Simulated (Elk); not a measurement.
# CuO (P-6m2) in Elk: further runs, part 3 of 3

Elk 11.2.3 (patched build).

## 4. Band structure, AM05

The input, elk.in:

```
tasks
  0
  21

xctype
  30

rgkmax
  10.0

gmaxvr
  20.0

lmaxapw
  10

lmaxo
  8

nrmtscf
  1.5

nxlo
  2

lorbcnd
  .true.

nempty
  8

epspot
  1e-06

epsengy
  1e-05

maxscl
  120

stype
  3

swidth
  0.001837466

tforce
  .true.

plot1d
  8 80
  0.0 0.0 0.0
  0.5 0.0 0.0
  0.3333333333 0.3333333333 0.0
  0.0 0.0 0.0
  0.0 0.0 0.5
  0.5 0.0 0.5
  0.3333333333 0.3333333333 0.5
  0.0 0.0 0.5

sppath
  './'

avec
  5.35987765830 0.00000000000 0.00000000000
  -2.67993881970 4.64179021581 0.00000000000
  0.00000000000 0.00000000000 5.23097503628

atoms
  2
  'Cu.in'
  1
  0.0000000000 0.0000000000 0.0000000000   0.000 0.000 0.000
  'O.in'
  1
  0.6666666667 0.3333333333 0.5000000000   0.000 0.000 0.000

ngridk
  9 9 8
```

The input, Cu.in:

```
 'Cu'                                       : spsymb
 'copper'                                   : spname
  -29.0000                                  : spzn
   115837.2717                              : spmass
  0.371391E-06    2.1600    42.9740    500    : rminsp, rmt, rmaxsp, nrmt
  10                                        : nstsp
   1   0   1   2.00000  T                   : nsp, lsp, ksp, occsp, spcore
   2   0   1   2.00000  T
   2   1   1   2.00000  T
   2   1   2   4.00000  T
   3   0   1   2.00000  T
   3   1   1   2.00000  F
   3   1   2   4.00000  F
   3   2   2   4.00000  F
   3   2   3   6.00000  F
   4   0   1   1.00000  F
   1                                        : apword
    0.1500   0  F                           : apwe0, apwdm, apwve
   0                                        : nlx
   5                                        : nlorb
   0   2                                    : lorbl, lorbord
    0.1500   0  F                           : lorbe0, lorbdm, lorbve
    0.1500   1  F
   1   2                                    : lorbl, lorbord
    0.1500   0  F                           : lorbe0, lorbdm, lorbve
    0.1500   1  F
   2   2                                    : lorbl, lorbord
    0.1500   0  F                           : lorbe0, lorbdm, lorbve
    0.1500   1  F
   1   2                                    : lorbl, lorbord
    0.1500   0  F                           : lorbe0, lorbdm, lorbve
   -2.6152   0  T
   2   2                                    : lorbl, lorbord
    0.1500   0  F                           : lorbe0, lorbdm, lorbve
   -0.1918   0  T
```

The input, O.in:

```
 'O'                                        : spsymb
 'oxygen'                                   : spname
  -8.00000                                  : spzn
   29165.12205                              : spmass
  0.707107E-06    1.6200    30.4661    300    : rminsp, rmt, rmaxsp, nrmt
   4                                        : nstsp
   1   0   1   2.00000  T                   : nsp, lsp, ksp, occsp, spcore
   2   0   1   2.00000  F
   2   1   1   2.00000  F
   2   1   2   2.00000  F
   1                                        : apword
    0.1500   0  F                           : apwe0, apwdm, apwve
   0                                        : nlx
   3                                        : nlorb
   0   2                                    : lorbl, lorbord
    0.1500   0  F                           : lorbe0, lorbdm, lorbve
    0.1500   1  F
   1   2                                    : lorbl, lorbord
    0.1500   0  F                           : lorbe0, lorbdm, lorbve
    0.1500   1  F
   0   2                                    : lorbl, lorbord
    0.1500   0  F                           : lorbe0, lorbdm, lorbve
   -0.8727   0  T
```

Potentials or basis: APW+lo converged.

Run with:

```console
$ OMP_NUM_THREADS=2 elk
```

INFO.OUT:

```text
┌─────────────────────────┐
│ Elk code version 11.2.3 │
└─────────────────────────┘

All units are atomic (Hartree, Bohr, etc.)

┌─────────────────────────────────────────────────┐
│ Ground-state run starting from atomic densities │
└─────────────────────────────────────────────────┘

Lattice vectors :
   5.359877658       0.000000000       0.000000000
  -2.679938820       4.641790216       0.000000000
   0.000000000       0.000000000       5.230975036

Reciprocal lattice vectors :
   1.172262822      0.6768062529      -0.000000000
   0.000000000       1.353612510       0.000000000
   0.000000000      -0.000000000       1.201149932

Unit cell volume      :    130.1436651
Brillouin zone volume :    1.905972245

Muffin-tin inner radius fraction :   0.1000000000E-01

Nuclei treated as point charges

Species : 1 (Cu)
 parameters loaded from : Cu.in
 name : copper
 nuclear charge    :   -29.00000000
 electronic charge :    29.00000000
 atomic mass :    115837.2717
 muffin-tin radius :    2.160000000
 number of radial points in muffin-tin :    749
 inner part over the whole radius :   0.9902155737E-02
 number on inner part of muffin-tin    :    533
 approximate nuclear radius :   0.7406004541E-04
 number of mesh points to nuclear radius :    268
 atomic positions (lattice), magnetic fields (Cartesian) :
  1 :   0.00000000  0.00000000  0.00000000    0.00000000  0.00000000  0.00000000

Species : 2 (O)
 parameters loaded from : O.in
 name : oxygen
 nuclear charge    :   -8.000000000
 electronic charge :    8.000000000
 atomic mass :    29165.12205
 muffin-tin radius :    1.620000000
 number of radial points in muffin-tin :    449
 inner part over the whole radius :   0.9697086216E-02
 number on inner part of muffin-tin    :    311
 approximate nuclear radius :   0.5115538663E-04
 number of mesh points to nuclear radius :    141
 atomic positions (lattice), magnetic fields (Cartesian) :
  1 :   0.66666667  0.33333333  0.50000000    0.00000000  0.00000000  0.00000000

Total number of atoms per unit cell :    2
Total muffin-tin volume :    60.02211313
 ratio of muffin-tin to unit cell volume :   0.4611988843

Spin treatment :
 spin-unpolarised

Number of Bravais lattice symmetries :   24
Number of crystal symmetries         :   12
Crystal has no inversion symmetry
Complex Hermitian eigensolver will be used

k-point grid :      9     9     8
k-point offset :    0.000000000       0.000000000       0.000000000
k-point set is reduced with full crystal symmetry group
Total number of k-points :       95

Muffin-tin radius times maximum |G+k| :    10.00000000
 using average radius
Maximum |G+k| for APW functions       :    5.291005291
Maximum (1/2)|G+k|²                   :    13.99736849
Maximum |G| for potential and density :    20.00000000
Constant for pseudocharge density :   11
 order of it for each species :   18  18
 order of it for pair densities of each species (exact exchange by exxq0 0: 20) :   18  15
Radial integration step length :    1

G-vector grid sizes :     35    35    35
Number of G-vectors :    17541

Maximum angular momentum used for
 APW functions            :   10
 outer part of muffin-tin :    8
 inner part of muffin-tin :    2

Total nuclear charge    :   -37.00000000
Total core charge       :    14.00000000
Total valence charge    :    23.00000000
Total excess charge     :    0.000000000
Total electronic charge :    37.00000000

Effective Wigner radius, rₛ :   0.9434326452

Number of empty states         :     16
Total number of valence states :     28
Total number of core states    :     14

Conduction state local-orbitals added automatically
Third-order local-orbitals added for an l without core states : F
Total number of local-orbitals :    212

Exchange-correlation functional :     30     0     0
 Armiento-Mattsson functional, Phys. Rev. B 72, 85108 (2005)
 gradient requirement :    1
 generalised gradient approximation (GGA)

Smearing type :    3
 Fermi-Dirac
Smearing width :   0.1837466000E-02
Effective electronic temperature (K) :    580.2258717

Mixing type :    3
 Broyden mixing, J. Phys. A: Math. Gen. 17, L317 (1984)

Kohn-Sham potential initialised from atomic data

┌──────────────────────────────┐
│ Self-consistent loop started │
└──────────────────────────────┘

┌─────────────────┐
│ Loop number : 1 │
└─────────────────┘

Energies :
 Fermi                       :     0.16640198429314
 sum of occupied eigenvalues :     -985.16029538920
 electron kinetic            :      1746.4870182246
 core electron kinetic       :      1553.1569567749
 Coulomb                     :     -3401.2472312891
 Coulomb potential           :     -2648.9507442630
 nuclear-nuclear             :     -287.77558572862
 electron-nuclear            :     -3586.2743008769
 Madelung                    :     -2076.7718591577
 xc potential                :     -82.696569350860
 exchange                    :     -69.767342942955
 correlation                 :     -2.8576977284573
 electron entropic           :    -0.13016788388230E-02
 total energy                :     -1727.3865554148
[... 9 lines left out ...]
Charges :
 core                        :    14.00000000
 valence                     :    23.00000000
 interstitial                :    2.419431439
 muffin-tins (core leakage)
  species : 1 (Cu)
   atom 1                    :    26.84860684     (  0.6809474838E-03)
  species : 2 (O)
   atom 1                    :    7.731961719     ( -0.8413496397E-06)
 total in muffin-tins        :    34.58056856
 total calculated charge     :    36.99899214
 total charge                :    37.00000000
 error                       :   0.1007859511E-02

┌─────────────────┐
│ Loop number : 2 │
└─────────────────┘

Energies :
 Fermi                       :     0.16317979291956
 sum of occupied eigenvalues :     -985.27180609028
 electron kinetic            :      1746.8410023288
 core electron kinetic       :      1553.0871167680
 Coulomb                     :     -3401.7344289343
 Coulomb potential           :     -2648.6040620139
 nuclear-nuclear             :     -287.77558572862
 electron-nuclear            :     -3587.5929169500
 Madelung                    :     -2077.4323979273
 xc potential                :     -83.508746405139
 exchange                    :     -69.803489649595
 correlation                 :     -2.8585451126988
 electron entropic           :    -0.12668909232613E-02
 total energy                :     -1727.5567282588
[... 9 lines left out ...]
Charges :
 core                        :    14.00000000
 valence                     :    23.00000000
 interstitial                :    2.411941586
 muffin-tins (core leakage)
  species : 1 (Cu)
   atom 1                    :    26.88042350     (  0.6769372424E-03)
  species : 2 (O)
   atom 1                    :    7.707634916     ( -0.8412080184E-06)
 total in muffin-tins        :    34.58805841
 total calculated charge     :    36.99899730
 total charge                :    37.00000000
 error                       :   0.1002699066E-02

RMS change in Kohn-Sham potential (target) :    3.816803271     (  0.1000000000E-05)
Absolute change in total energy (target)   :   0.1701728440     (  0.1000000000E-04)

[... 16 loops left out; their totals and residuals stand in TOTENERGY.OUT and RMSDVS.OUT ...]

┌──────────────────┐
│ Loop number : 19 │
└──────────────────┘

Energies :
 Fermi                       :     0.23577121432640
 sum of occupied eigenvalues :     -982.65539091003
 electron kinetic            :      1754.8192229459
 core electron kinetic       :      1553.2249213284
 Coulomb                     :     -3409.0040876243
 Coulomb potential           :     -2640.9332278813
 nuclear-nuclear             :     -287.77558572862
 electron-nuclear            :     -3609.6760323609
 Madelung                    :     -2088.5374736837
 xc potential                :     -96.541385974555
 exchange                    :     -70.365052461786
 correlation                 :     -2.8719336553430
 electron entropic           :    -0.64097278597769E-03
 total energy                :     -1727.4224917684
[... 9 lines left out ...]
Charges :
 core                        :    14.00000000
 valence                     :    23.00000000
 interstitial                :    2.333818752
 muffin-tins (core leakage)
  species : 1 (Cu)
   atom 1                    :    27.57866800     (  0.6111941022E-03)
  species : 2 (O)
   atom 1                    :    7.087513245     ( -0.8401262090E-06)
 total in muffin-tins        :    34.66618125
 total calculated charge     :    36.99909438
 total charge                :    37.00000000
 error                       :   0.9056186667E-03

RMS change in Kohn-Sham potential (target) :   0.5381379165E-07 (  0.1000000000E-05)
Absolute change in total energy (target)   :   0.1694705588E-05 (  0.1000000000E-04)

Convergence targets achieved

┌──────────────────┐
│ Loop number : 20 │
└──────────────────┘

Energies :
 Fermi                       :     0.23577121635041
 sum of occupied eigenvalues :     -982.65539056004
 electron kinetic            :      1754.8192226710
 core electron kinetic       :      1553.2249214363
 Coulomb                     :     -3409.0040869351
 Coulomb potential           :     -2640.9332282450
 nuclear-nuclear             :     -287.77558572862
 electron-nuclear            :     -3609.6760306211
 Madelung                    :     -2088.5374728126
 xc potential                :     -96.541384985998
 exchange                    :     -70.365052416182
 correlation                 :     -2.8719336544370
 electron entropic           :    -0.64097291267482E-03
 total energy                :     -1727.4224913076
[... 9 lines left out ...]
Charges :
 core                        :    14.00000000
 valence                     :    23.00000000
 interstitial                :    2.333818755
 muffin-tins (core leakage)
  species : 1 (Cu)
   atom 1                    :    27.57866796     (  0.6111941062E-03)
  species : 2 (O)
   atom 1                    :    7.087513280     ( -0.8401262805E-06)
 total in muffin-tins        :    34.66618124
 total calculated charge     :    36.99909438
 total charge                :    37.00000000
 error                       :   0.9056186708E-03

┌──────────────────────────────┐
│ Self-consistent loop stopped │
└──────────────────────────────┘

Warning : core states of species 1 leak from the muffin-tin :   0.6111941062E-03

Wrote STATE.OUT

Warning : forces can be off the total's slope at a low rgkmax or by a GGA

Forces :
 species :    1 (Cu)
  atom :    1
   Hellmann-Feynman          :    -0.00000000   -0.00000000    0.00000000
   IBS                       :     0.00000000    0.00000000    0.00000000
   total force               :     0.00000000   -0.00000000    0.00000000
   total magnitude           :     0.00000000
 species :    2 (O)
  atom :    1
   Hellmann-Feynman          :     0.00000000   -0.00000000    0.00000000
   IBS                       :    -0.00000000    0.00000000    0.00000000
   total force               :    -0.00000000    0.00000000    0.00000000
   total magnitude           :     0.00000000
```

Hardware: 2 threads of Intel Xeon Platinum 8488C (Sapphire Rapids), shared host.

What came out:

| Property | Result |
| --- | --- |
| Free energy | -47005.5606 eV |
| Band gap along the path | none (metal or under the smearing width) |
| Density of states at the Fermi level | 1.97 states/eV per cell |

Levels at the corners of the path, in eV from the Fermi level:
```tsv
point	band 7	band 8	band 9	band 10	band 11	band 12	band 13	band 14	band 15	band 16
Γ	-3.20	-2.62	-1.74	-1.74	-0.12	-0.12	1.06	15.00	16.55	16.55
M	-2.94	-2.87	-1.86	-1.25	-1.19	0.28	5.88	8.76	15.18	17.10
K	-3.95	-2.10	-1.90	-1.64	-1.61	0.56	8.76	9.49	10.21	18.54
Γ	-3.20	-2.62	-1.74	-1.74	-0.12	-0.12	1.06	15.00	16.55	16.55
A	-3.20	-2.20	-2.20	-1.48	-0.18	-0.18	7.10	7.53	20.92	20.92
L	-4.27	-1.88	-1.39	-1.32	-1.17	0.56	5.02	11.32	11.38	14.31
H	-4.24	-2.12	-1.62	-1.45	-0.46	0.50	6.05	7.38	12.52	14.74
A	-3.20	-2.20	-2.20	-1.48	-0.18	-0.18	7.10	7.53	20.92	20.92
```

Caveat: with lmaxo under 10 this program's forces and energies of distorted or low-symmetry cells aren't converged; an odd number of electrons without spin polarisation forces a metal; a magnetic or distorted state may lie lower; the run has no spin polarisation; semilocal functionals often make such compounds metallic where correlation or magnetic order opens a gap, which also shifts bond lengths; some core charge leaks from the spheres.

## 5. Band structure, TB-mBJ

Changes to elk.in since step 4:

```diff
@@ -5,12 +5,12 @@
 xctype
-  30
+  100 208 12
 
 rgkmax
-  10.0
+  8.0
 
 gmaxvr
-  20.0
+  14.0
 
 lmaxapw
-  10
+  9
 
@@ -22,13 +22,4 @@
 
-nxlo
-  2
-
-lorbcnd
-  .true.
-
 nempty
   8
-
-epspot
-  1e-06
 
@@ -46,3 +37,9 @@
 
-tforce
+mixtype
+  1
+
+beta0
+  0.15
+
+metagga
   .true.
```

Cu.in is that of step 4.

O.in is that of step 4.

Potentials or basis: APW+lo.

Run with:

```console
$ OMP_NUM_THREADS=2 elk
```

The run converged. Its results:

* Band gap along the path: none (metal or under the smearing width)
* Density of states at the Fermi level: 1.87 states/eV per cell

Levels at the corners of the path, in eV from the Fermi level:
| point | band 8 | band 9 | band 10 | band 11 | band 12 | band 13 | band 14 | band 15 |
| --- | --- | --- | --- | --- | --- | --- | --- | --- |
| Γ | -2.86 | -1.36 | -1.36 | -0.37 | -0.37 | 2.52 | 16.07 | 18.29 |
| M | -2.82 | -1.46 | -1.46 | -1.26 | 0.29 | 7.52 | 10.51 | 16.35 |
| K | -1.89 | -1.89 | -1.66 | -1.64 | 0.54 | 10.29 | 11.35 | 11.79 |
| Γ | -2.86 | -1.36 | -1.36 | -0.37 | -0.37 | 2.52 | 16.07 | 18.29 |
| A | -2.10 | -2.10 | -1.82 | -0.23 | -0.23 | 8.68 | 9.04 | 22.95 |
| L | -1.91 | -1.45 | -1.43 | -0.91 | 0.51 | 6.79 | 13.08 | 13.47 |
| H | -1.96 | -1.82 | -1.28 | -0.60 | 0.52 | 7.82 | 9.50 | 14.60 |
| A | -2.10 | -2.10 | -1.82 | -0.23 | -0.23 | 8.68 | 9.04 | 22.95 |

Caveat: this is a model potential without an energy functional, so only levels have meaning; an odd number of electrons without spin polarisation forces a metal; a magnetic or distorted state may lie lower; the run has no spin polarisation; semilocal functionals often make such compounds metallic where correlation or magnetic order opens a gap, which also shifts bond lengths; some core charge leaks from the spheres.
